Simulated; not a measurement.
**What a trial cell of Rb₂Cl₃ relaxes into**

Computed with DFT PBE, scalar-relativistic, plane waves, PAW. Cutoff 420 eV, Γ-centred k mesh, Gaussian smearing, no spin polarisation in the final step.

The start puts Rb₂Cl₃ on the sites of a reported Mg3P2 cell (Pn-3m, No. 224), with Rb in place of P, Cl in place of Mg, at a guessed volume.

```yaml
crystal:
  lattice:
    - [7.15707, 0.00000, 0.00000]
    - [0.00000, 7.15707, 0.00000]
    - [0.00000, 0.00000, 7.15707]
  atoms:
    - { symbol: Rb, position: [0.25000, 0.25000, 0.25000] }
    - { symbol: Rb, position: [0.25000, 0.75000, 0.75000] }
    - { symbol: Rb, position: [0.75000, 0.75000, 0.25000] }
    - { symbol: Rb, position: [0.75000, 0.25000, 0.75000] }
    - { symbol: Cl, position: [0.00000, 0.50000, 0.50000] }
    - { symbol: Cl, position: [0.00000, 0.50000, 0.00000] }
    - { symbol: Cl, position: [0.50000, 0.00000, 0.50000] }
    - { symbol: Cl, position: [0.00000, 0.00000, 0.50000] }
    - { symbol: Cl, position: [0.50000, 0.00000, 0.00000] }
    - { symbol: Cl, position: [0.50000, 0.50000, 0.00000] }
```

Cell and atoms relax at zero pressure; the relaxation can't lower the symmetry of the start.

Formation energies are uncorrected and refer to the elements' standard structures at the same level (Cl₂ as a molecule).

(1) Describe the relaxed structure.

(2) What are its volume, energy, density and gap?

Answers

(1) It keeps Pn-3m (No. 224). Conventional cell: a = 7.636 Å. Around Rb lie 6 Cl at 3.31 Å; Cl has 4 Rb at 3.31 Å and 4 Cl at 3.82 Å.

Space group Pn-3m:1 (No. 224). a = 7.636 Å, b = 7.636 Å, c = 7.636 Å, α = 90.00°, β = 90.00°, γ = 90.00°
```json
{"atom": "Rb", "site": "4b", "symmetry": ".-3m", "x": "0.2500", "y": "0.2500", "z": "0.2500"}
{"atom": "Cl", "site": "6d", "symmetry": "-42.m", "x": "0.0000", "y": "0.5000", "z": "0.5000"}
```

(2) The volume per atom is 44.52 Å³, the density is 2.07 g/cm³ and the energy over the elements is -1.37 eV/atom. The gap on the 6×6×6 mesh is 0 eV (a metal).

The final run used a 6×6×6 mesh on its 10-atom cell and 0.10 eV smearing. For metals, differences of a few meV/atom aren't resolved. A structure relaxed within its symmetry needn't be a true minimum. The steps took roughly 110 core-seconds in all.

Cost: 3 runs of about 1.8 core-minutes in all, on Intel Xeon 6975P-C (Granite Rapids) (shared hosts).